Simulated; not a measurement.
**AlP (wurtzite): gap against strain (epitaxial in the xy plane)**

Wurtzite AlP, relaxed with r2SCAN, then strained (epitaxial in the xy plane; changes of length per length, axes as in the cell below) with the atoms relaxed again within the symmetry that is left. Space group P6_3mc (No. 186), hexagonal; a = 3.867 Å, c = 6.352 Å in the conventional setting, 20.56 Å³ an atom. Around Al lie 4 P at 2.37–2.38 Å; around P lie 4 Al at 2.37–2.38 Å. The cell comes from a prototype generator: it can be a known phase or a hypothetical one. Spin polarisation is off.

```
CELL_PARAMETERS angstrom
3.86657 0.00000 0.00000
-1.93328 3.34855 0.00000
0.00000 0.00000 6.35211
ATOMIC_POSITIONS crystal
Al 0.33333 0.66667 0.00016
Al 0.66667 0.33333 0.50016
P 0.33333 0.66667 0.37484
P 0.66667 0.33333 0.87484
```

Gaps are the least over each mesh (PBE 12×12×4, r2SCAN 12×12×4, HSE06 6×6×4 when unstrained) and the special points, which keep their unstrained names; stress is the change from the unstrained cell, compression positive.

```tsv
strain (%)	free normal strain (%)	gap, PBE (eV)	gap, r2SCAN (eV)	gap, HSE06 (eV)	edges, HSE06	in-plane stress, r2SCAN (GPa)	energy rise, r2SCAN (meV/atom)
0.0	0.00	1.951	2.300	2.668	Γ → M	0.00	0.0
+0.5	-0.22	1.940	2.287	2.656	Γ → M	-1.02	0.7
+1.0	-0.45	1.927	2.272	2.641	Γ → M	-1.99	2.6
+3.0	-1.33	1.703	2.029	2.414	Γ → M	-5.59	22.5
+5.0	-2.11	1.311	1.747	2.062	Γ	-8.68	60.2
```

With HSE06 the edges change from Γ → M (indirect) to Γ (direct) between +3.0 and +5.0 %. With r2SCAN the edges change from Γ → M (indirect) to Γ (direct) between +3.0 and +5.0 %. With PBE the edges change from Γ → M (indirect) to Γ (direct) between +3.0 and +5.0 %.

The meshes of the hybrids are coarse, so their gaps aren't converged to the digits shown.

Wall time of the runs with 4 atoms in the input: PBE single point (5 runs), 3.1 to 22 s each; r2SCAN single point (5 runs), 5.9 to 40 s each; HSE06 single point (5 runs), 61 s to 8.5 min each. They ran on 2 to 4 threads of Arm Neoverse N1 or Intel Xeon at 2.7 GHz (where recorded). Each time covers all that its run computed. Some hosts were shared, and the program was a development build.
